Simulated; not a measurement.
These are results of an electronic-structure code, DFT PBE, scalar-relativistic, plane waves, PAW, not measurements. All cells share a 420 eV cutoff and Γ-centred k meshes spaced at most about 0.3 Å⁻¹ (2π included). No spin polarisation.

Temperature and zero-point effects are left out.

Two relaxed structures of SiB₅C:

1.

```xyz
14
Lattice="4.2771 -3.0549 0.0000 4.2771 3.0549 0.0000 -2.2967 0.0000 4.7443" Properties=species:S:1:pos:R:3 pbc="T T T"
Si    2.0454    0.0000    2.7923
Si    4.2121    0.0000    1.9520
B    -0.8168    0.9429    4.6690
B    -0.8168   -0.9429    4.6690
B    -1.4355    0.0000    3.2044
B     1.9394    1.6592    3.8633
B     1.9394   -1.6592    3.8633
B     7.0743    0.9429    0.0753
B     7.0743   -0.9429    0.0753
B     7.6931    0.0000    1.5399
B     4.3181    1.6592    0.8810
B     4.3181   -1.6592    0.8810
C     0.9051    0.0000    1.2691
C     5.3525    0.0000    3.4752
```

2.

```xyz
14
Lattice="4.3283 -3.0994 0.0000 4.3283 3.0994 0.0000 -1.9249 0.0000 4.6211" Properties=species:S:1:pos:R:3 pbc="T T T"
Si    2.3321    0.0000    2.7877
Si    4.3996    0.0000    1.8333
B    -0.4208    0.9530    4.5561
B    -0.4208   -0.9530    4.5561
B     1.0098    0.0000    1.3337
B     2.3620    1.7108    3.7492
B     2.3620   -1.7108    3.7492
B     7.1525    0.9530    0.0650
B     7.1525   -0.9530    0.0650
B     5.7219    0.0000    3.2873
B     4.3697    1.7108    0.8718
B     4.3697   -1.7108    0.8718
C    -1.2125    0.0000    3.0845
C     7.9442    0.0000    1.5366
```

Task: Which placement of the atoms is lower in energy, and by how much?

Result: Cell 1 is lower, by 151 meV/atom. The two share one framework of sites and differ in which element sits where. Cell 1 has space group C2/m (No. 12), 8.9 Å³/atom and a gap of 2.47 eV on its mesh; cell 2 has space group C2/m (No. 12), 8.9 Å³/atom and a gap of 1.44 eV. Counting B or Si atoms around C (for each partner element, those within 1.25 times its shortest distance or 1.15 times the sum of covalent radii, where it is the nearest in units of that sum or under 1.3), cell 1 has C 6 and cell 2 has C 5. Cell 1 holds Si–Si pairs (shortest 2.32 Å) and B–B bonds in all directions (shortest 1.76 Å); cell 2 holds Si–Si pairs (shortest 2.28 Å), B–B nets (shortest 1.75 Å) and C–C pairs (shortest 1.63 Å). In cell 1, Si has 1 C at 1.90 Å, 2 B at 1.98 Å and 1 Si at 2.32 Å; B on a site of symmetry 1 is surrounded by 1 C at 1.74 Å and 5 B at 1.77–1.89 Å; around C lie 5 B at 1.69–1.79 Å and 1 Si at 1.90 Å; 2 more sites not described. In cell 2, Si has 3 B at 1.96–1.97 Å and 1 Si at 2.28 Å; B on a site of symmetry 1 has 4 B at 1.76–1.80 Å, 1 B at 1.91 Å and 1 C at 1.92 Å; C has 1 C at 1.63 Å, 3 B at 1.71–1.73 Å and 2 B at 1.92 Å; 2 more sites not described. Both come from invented guesses.

Kohn–Sham gaps at this level usually fall short of measured ones. Cells relaxed within their symmetry can be saddle points.
